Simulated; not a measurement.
Gradients around a point defect in CO2 with arsenic replacing O

Defect: arsenic replacing O, cell charge -1, 48 atoms; a supercell of CO2 (space group Pbcn) built from a Materials Project structure (computed, not necessarily an observed phase), with the ions relaxed around the defect (PBE).

```yaml
crystal:
  lattice:
    - [-4.78455, 6.31554, 5.67889]
    - [4.78455, -6.31554, 5.67889]
    - [4.78455, 6.31554, -5.67889]
  atoms:
    - { symbol: C, position: [0.78661, 0.60354, 0.65537] }
    - { symbol: C, position: [0.30569, 0.10221, 0.66608] }
    - { symbol: C, position: [0.30119, 0.61930, 0.15445] }
    - { symbol: C, position: [0.80565, 0.09772, 0.15094] }
    - { symbol: C, position: [0.56679, 0.41207, 0.20587] }
    - { symbol: C, position: [0.05203, 0.89185, 0.20033] }
    - { symbol: C, position: [0.05052, 0.38054, 0.70008] }
    - { symbol: C, position: [0.56779, 0.91186, 0.69896] }
    - { symbol: C, position: [0.44803, 0.10996, 0.30069] }
    - { symbol: C, position: [0.94802, 0.60528, 0.29591] }
    - { symbol: C, position: [0.95046, 0.10834, 0.81502] }
    - { symbol: C, position: [0.43240, 0.58584, 0.79092] }
    - { symbol: C, position: [0.21834, 0.36790, 0.32304] }
    - { symbol: C, position: [0.69238, 0.89824, 0.33498] }
    - { symbol: C, position: [0.69615, 0.39785, 0.84683] }
    - { symbol: C, position: [0.19722, 0.90357, 0.85118] }
    - { symbol: As, position: [0.11392, 0.45992, 0.43948] }
    - { symbol: O, position: [0.62002, 0.95228, 0.41444] }
    - { symbol: O, position: [0.62341, 0.44750, 0.92771] }
    - { symbol: O, position: [0.10060, 0.91883, 0.90624] }
    - { symbol: O, position: [0.29067, 0.30585, 0.24316] }
    - { symbol: O, position: [0.76329, 0.84333, 0.25410] }
    - { symbol: O, position: [0.76761, 0.34791, 0.76416] }
    - { symbol: O, position: [0.29228, 0.88740, 0.79430] }
    - { symbol: O, position: [0.38027, 0.42750, 0.69476] }
    - { symbol: O, position: [0.87323, 0.95525, 0.69135] }
    - { symbol: O, position: [0.86530, 0.46057, 0.16136] }
    - { symbol: O, position: [0.36874, 0.96353, 0.16774] }
    - { symbol: O, position: [0.63066, 0.56703, 0.32594] }
    - { symbol: O, position: [0.13305, 0.03674, 0.33395] }
    - { symbol: O, position: [0.11950, 0.53679, 0.81831] }
    - { symbol: O, position: [0.63420, 0.06265, 0.82800] }
    - { symbol: O, position: [0.52795, 0.25498, 0.43415] }
    - { symbol: O, position: [0.01963, 0.75711, 0.42339] }
    - { symbol: O, position: [0.02665, 0.26147, 0.93713] }
    - { symbol: O, position: [0.48730, 0.74445, 0.89149] }
    - { symbol: O, position: [0.50237, 0.76204, 0.57061] }
    - { symbol: O, position: [0.97870, 0.22172, 0.59394] }
    - { symbol: O, position: [0.97120, 0.74601, 0.06724] }
    - { symbol: O, position: [0.50778, 0.25809, 0.08612] }
    - { symbol: O, position: [0.71634, 0.65007, 0.74101] }
    - { symbol: O, position: [0.23035, 0.14694, 0.74506] }
    - { symbol: O, position: [0.22751, 0.68188, 0.22403] }
    - { symbol: O, position: [0.73219, 0.14530, 0.23285] }
    - { symbol: O, position: [0.85702, 0.55607, 0.57022] }
    - { symbol: O, position: [0.38241, 0.05827, 0.58863] }
    - { symbol: O, position: [0.37644, 0.55846, 0.08506] }
    - { symbol: O, position: [0.86015, 0.02798, 0.05345] }
```

Sites (sets of like atoms) are named by element and the number of their first atom in this list.

The defect sits at fractional position (0.1139, 0.4599, 0.4395).

All values are calculated (DFT, r2SCAN, plane waves and PAW, scalar-relativistic, 500 eV cutoff, Γ-centred 2×3×3 k-points, Fermi–Dirac smearing 0.01 eV, cell charge -1), not measured.

V_zz is the principal component of the electric field gradient with the largest magnitude, η = (V_xx − V_yy)/V_zz and C_Q = eQV_zz/h.

Moments used: Q(75As) = 311.0 mb; Q(17O) = -25.58 mb. A dash for C_Q marks nuclei without such a moment.

The last gradient column comes from a run on the pure host: its own cell of 12 atoms at the same lattice, r2SCAN, 6×4×5 k-points, ions relaxed with PBE. Small differences can come from the two k-meshes. The host run has forces up to 0.9 eV/Å, so its positions are off equilibrium and its gradients hang on them.

Problem. What gradients do the nuclei at and around the defect feel?

Solution. The run is not spin-polarised.

| site | atoms alike | distance (Å) | to the next image (Å) | V_zz (10²¹ V/m²) | η | C_Q (MHz) | V_zz (η) in the pure host |
| --- | --- | --- | --- | --- | --- | --- | --- |
| As | 1 | 0.00 | 9.57 | 19.88 | 0.01 | 149 | O 7.70 (0.03) |
| C13 | 1 | 1.74 | 8.12 | -3.66 | 0.11 | – | -3.54 (0.00) |
| O21 | 1 | 2.94 | 7.21 | 5.09 | 0.16 | -3.15 | 7.70 (0.03) |
| C10 | 1 | 3.06 | 7.25 | -3.58 | 0.02 | – | -3.54 (0.00) |
| C4 | 1 | 3.10 | 6.75 | -3.59 | 0.03 | – | -3.54 (0.00) |
| C7 | 1 | 3.11 | 6.74 | -3.58 | 0.03 | – | -3.54 (0.00) |
| O45 | 1 | 3.17 | 6.81 | 7.60 | 0.07 | -4.70 | 7.70 (0.03) |
| O24 | 1 | 3.29 | 6.86 | 7.56 | 0.06 | -4.68 | 7.70 (0.03) |
| O27 | 1 | 3.34 | 7.80 | 7.92 | 0.22 | -4.90 | 7.70 (0.03) |
| O43 | 1 | 3.77 | 6.56 | 7.48 | 0.03 | -4.62 | 7.70 (0.03) |
| C15 | 1 | 6.13 | 6.23 | -3.53 | 0.02 | – | -3.54 (0.00) |
| O19 | 1 | 6.25 | 6.38 | 7.72 | 0.05 | -4.78 | 7.70 (0.03) |

The nearest sites are listed, then the nearest (where missing) and the farthest of each element, and those where the tensor moves most: 12 of 48 sites, with |V_zz| up to 8.23 on the others.

Against the pure host, among the host's own atoms, the gradient tensor moves most on O27 at 3.34 Å, by 6.01 along its most changed direction (V_zz from 7.70 to 7.92); on O19, the farthest listed (6.25 Å), it moves by 2.66.

The impurity has 1 C at 1.74 Å. It stands 0.5 Å off the host's site.

The defect repeats with the cell of 48 atoms, so it feels its images. C15 and O19 lie about as near to a second image as to the first, so V_zz and η there (zeros too) aren't those beside a lone defect. A uniform background compensates the cell's charge. At these positions the forces reach 0.9 eV/Å with r2SCAN.

Of two timed runs behind this (inputs of 12 to 48 atoms), the shorter needed 36 s of wall time and the longer 74 s, on 1 to 4 threads of Arm Neoverse V2 or Intel Xeon Platinum 8488C (Sapphire Rapids). Launch command of the longer: `dft run input.yaml --threads 4 --pin off --max-ram 8192MiB --backend cpu --events-out ev --progress --plain --runs-dir out`. The machines were shared, so the times are rough. The program was a development build.
